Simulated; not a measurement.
The elements of this relaxed trial crystal are hidden behind letters.

```
lattice vectors (Å)
   3.3458   -3.3604    0.0000
   3.3458    3.3604    0.0000
   0.0000    0.0000    6.3189
fractional positions
X 0.5000 0.5000 0.5000
X 0.0000 0.0000 0.7565
X 0.0000 0.0000 0.2435
Z 0.5000 0.5000 0.0000
Q 0.2072 0.2072 0.0000
Q 0.1923 0.1923 0.5000
Q 0.7928 0.7928 0.0000
Q 0.8077 0.8077 0.5000
Q 0.6872 0.3128 0.7660
Q 0.6872 0.3128 0.2340
Q 0.3128 0.6872 0.7660
Q 0.3128 0.6872 0.2340
```

Level of theory: DFT PBE, scalar-relativistic, plane waves, PAW. The final run on the 12-atom cell used 420 eV, a Γ-centred 6×6×4 mesh, 0.02 eV smearing and no spin polarisation.

| Property | Result |
| --- | --- |
| Space group | Cmmm (No. 65) |
| Conventional cell | a = 6.692 Å, b = 6.721 Å, c = 6.319 Å |
| Volume per atom | 11.84 Å³ |
| Density | 6.51 g/cm³ |
| Energy over the elements | −1.579 eV/atom |
| Gap on the 6×6×4 mesh of the 12-atom cell | 0.63 eV |

Energies are uncorrected and count from the elements' standard states at the same level.

Question: X is a p-block element of period 5, Z is a p-block element of period 4 and Q is a p-block element of period 2. Which elements are they?

Answer: X = Sn, Z = Ge, Q = O, so the formula is Sn3GeO8. Density times volume gives a mean mass of 6.51 × 11.84/1.6605 = 46.4 u per atom, and this set has 46.4 u. Sn on a site of symmetry mmm is surrounded by 6 O at 2.06–2.10 Å; Ge is surrounded by 6 O at 1.94–1.96 Å; O on a site of symmetry 2mm is surrounded by 1 Ge at 1.96 Å and 2 Sn at 2.07 Å; 3 more sites not described. Other sets within the hints have nearly the same mass, so mass alone doesn't settle it; this one was computed.

Kohn–Sham gaps at this level usually fall short of measured ones. Symmetry constrained the relaxation, so the result can be a saddle point.

Wall time of the runs with 12 atoms in the input, where recorded: PBE single point, 35 s; PBE cell relaxation (2 runs), 2.2 to 4.5 min each. They ran on one thread of Intel Xeon at 2.5 GHz (Skylake/Cascade Lake). Launch command: `dft run input.yaml --threads 1 --pin off --max-ram 2560MiB --backend cpu --events-out ev --progress --plain --runs-dir out`. Each time covers all that its run computed. The hosts were shared, so the times are rough. The program was a development build.
